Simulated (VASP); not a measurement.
**CuF2: single point with PBEsol+U**

Crystal: CuF2.

```
Cu F
1.0
     2.59395   -1.59014    0.00000
     2.59395    1.59014    0.00000
    -0.00511    0.00000    7.31602
Cu F
2 4
Direct
  0.00000 0.00000 0.00000
  0.00000 0.00000 0.50000
  0.68790 0.68790 0.14445
  0.68790 0.68790 0.64445
  0.31210 0.31210 0.35555
  0.31210 0.31210 0.85555
```

The cell comes from a database or a generator and needn't be the stable form of this composition.

```
Program                : VASP 6.6.1
Task                   : single point
Functional             : PBEsol
Potentials or basis    : VASP PAW PBE potentials, release 64 (Cu, F)
Cutoff                 : 520 eV
k mesh                 : 7 × 7 × 3
Occupations            : gaussian, width 0.05 eV
Spin                   : collinear spin, ferrimagnetic start
Starting moments       : [0.6, -0.3, 0.0, 0.0, 0.0, 0.0] μB
Hubbard terms          : Cu d U = 2 eV
Supercell matrix       : [1, 0, 0, 0, 1, 0, 0, 0, 2]
Further INCAR settings : ALGO = Normal; EDIFF = 1e-06; NBANDS = 38
```

| Item | Value |
| --- | --- |
| Pressure | 1.4 GPa |
| Largest force | 1.776 eV/Å |
| Band gap on the k mesh | 0.71 eV |
| Net moment | 0.00 μB per cell |
| Site moments | Cu +0.72, -0.72; F +0.12, -0.12 μB |
| Valence electrons inside the program's atomic spheres | Cu 9.67; F 6.05 |

Forces in eV/Å, atoms in the order of the input:
```
Cu   0.000  0.000  0.000
Cu   0.000  0.000  0.000
F    0.025  0.000 -1.776
F    0.025  0.000 -1.775
F   -0.025  0.000  1.775
F   -0.025  0.000  1.776
```

Stress tensor (GPa, compression positive):
```
-5.13  0.00  4.31
 0.00  6.36  0.00
 4.31  0.00  2.91
```

Levels at points of the mesh, in eV from the valence-band top:
Spin up:
```csv
k point,band 23,band 24,band 25,band 26,band 27,band 28
"(0.00, 0.00, 0.00)",-1.04,-0.68,0.00,1.06,3.35,6.22
```
Spin down:
| k point | band 21 | band 22 | band 23 | band 24 | band 25 | band 26 | band 27 | band 28 | band 29 | band 30 |
| --- | --- | --- | --- | --- | --- | --- | --- | --- | --- | --- |
| (0.00, 0.00, 0.00) | -1.67 | -1.34 | -1.04 | -0.68 | 0.00 | 1.06 | 3.35 | 6.22 | 7.78 | 10.06 |

Eigenvalues of the final occupation matrices:
```csv
site,spin,trace,eigenvalues
site 1 d,1,4.91,0.97 0.97 0.97 0.99 1.01
site 1 d,2,4.19,0.29 0.96 0.97 0.97 0.99
site 2 d,1,4.19,0.29 0.96 0.97 0.97 0.99
site 2 d,2,4.91,0.97 0.97 0.97 0.99 1.01
```

Run time: 110 s on 1 thread of Intel(R) Xeon(R) 6975P-C (Granite Rapids) (shared host), peak memory 0.29 GiB.

Caveat: the PAW data sets were made with another functional, which shifts forces and pressure a little; an odd mesh through Γ misses points on the zone boundary, where band edges often lie.
